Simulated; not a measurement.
Two states of NiF$_{2}$

```yaml
crystal:
  lattice:
    - [4.76325, 0.00000, 0.00000]
    - [0.00000, 4.76325, 0.00000]
    - [0.00000, 0.00000, 3.13113]
  atoms:
    - { symbol: Ni, position: [0.00000, 0.00000, 0.00000] }
    - { symbol: Ni, position: [0.50000, 0.50000, 0.50000] }
    - { symbol: F, position: [0.30400, 0.30400, 0.00000] }
    - { symbol: F, position: [0.69600, 0.69600, 0.00000] }
    - { symbol: F, position: [0.80400, 0.19600, 0.50000] }
    - { symbol: F, position: [0.19600, 0.80400, 0.50000] }
```

Single point with PBE, with U_eff = 5.54 eV on Ni d (all-electron-ortho-atomic projectors). Cutoff 420 eV, PAW datasets, 5×5×8 Γ-centred k mesh, gaussian filling (width 0.0306 eV).

State A: Ni1 up, Ni2 up (collinear spin). State B: Ni1 up, Ni2 down (collinear spin).

**Question.** Compare the two self-consistent states.

**Answer.** State B is lower by 6.1 meV an atom at zero smearing.

```
state  free energy (meV/atom)  largest moment in a small sphere (μB)  net moment (μB/cell)  gap on mesh (eV)  pressure (GPa)  largest force (eV/Å)
    A                     6.1                                   1.77                  4.00              4.39            -0.3                  0.01
    B                     0.0                                   1.75                  0.00              4.80            -0.5                  0.00
```

Origin: a known structure type with other elements, at an estimated volume, so it need not be a known compound. Caveats: gaps of Fe, Co and Ni magnets come out low on these datasets; an odd or shifted mesh can miss the band edges, so this level's true gap may be smaller.

Of two timed runs behind this (inputs of 6 atoms), the shorter took 40 s of wall time and the longer 51 s, on one thread of AMD EPYC 9R14 (Zen 4). Launch command: `dft run input.yaml --threads 1 --pin off --max-ram 2560MiB --backend cpu --events-out ev --progress --plain --runs-dir out`. The hosts were shared, and the program was a development build.
